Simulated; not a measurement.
Level of theory: DFT PBE, scalar-relativistic, plane waves, PAW. Settings: cutoff 420 eV, Γ-centred meshes spaced at most about 0.3 Å⁻¹, and about 0.25 Å⁻¹ or finer for metals (2π included), Gaussian smearing. No spin polarisation.

These are static total energies at zero pressure.

Compare these two cells of In6GeO, each relaxed at this level.

A.

```xyz
8
Lattice="5.8099 0.0000 0.0000 -2.9050 5.0315 0.0000 0.0000 0.0000 6.9987" Properties=species:S:1:pos:R:3 pbc="T T T"
In    2.0149    0.0000    1.4656
In   -1.0074    1.7449    1.4656
In    1.8975    3.2866    1.4656
In   -1.8975    3.2866    5.5332
In    3.7950    0.0000    5.5332
In    1.0074    1.7449    5.5332
Ge    0.0000    0.0000    3.4994
O     0.0000    0.0000    0.0000
```

B.

```xyz
8
Lattice="3.6285 -5.0859 0.0000 3.6285 5.0859 0.0000 -0.9528 0.0000 5.2706" Properties=species:S:1:pos:R:3 pbc="T T T"
In    0.9996    1.7623    3.4282
In    5.3045    1.7623    1.8424
In    3.7891    3.6707    4.0341
In    2.5150    3.6707    1.2366
In    2.3339    0.0678    1.2312
In    3.9702    0.0678    4.0395
Ge    3.6285   -2.4032    0.0000
O     3.6285    1.5734    0.0000
```

**Question.** Which form is favoured at zero pressure, and by what margin per atom?

**Answer.** A is lower, by 8 meV/atom. A has space group P-31m (No. 162), 25.6 Å³/atom and no gap on its mesh; B has space group C2 (No. 5), 24.3 Å³/atom and no gap. Counting Ge or In atoms around O (for each partner element, those within 1.25 times its shortest distance or 1.15 times the sum of covalent radii, where it is the nearest in units of that sum or under 1.3; the shortest distance is added where it is long for a bond), A has O 6 from 2.5 Å and B has O 6. The lower one is the more open, so pressure narrows the difference. In A, In has 1 O at 2.49 Å and 1 Ge at 2.86 Å; Ge is surrounded by 6 In at 2.86 Å and 2 O at 3.50 Å; O has 6 In at 2.49 Å and 2 Ge at 3.50 Å. In B, In on its first site has 1 O at 2.50 Å, 1 Ge at 2.84 Å and 1 In at 3.08 Å; around Ge lie 6 In at 2.84–3.05 Å; around O lie 2 In at 2.34 Å, 2 In at 2.50 Å and 2 In at 2.68 Å; 2 more sites not described. Both come from invented guesses. The lowest form computed isn't among them: it has space group Cm (No. 8), 24.8 Å³/atom and lies 53 meV/atom below the best shown.

The k mesh leaves some 4 meV/atom of noise in the energy of each metallic cell. Cells relaxed within their symmetry can be saddle points. Some types were kept out of the candidates beforehand, so the set may lack a known form.
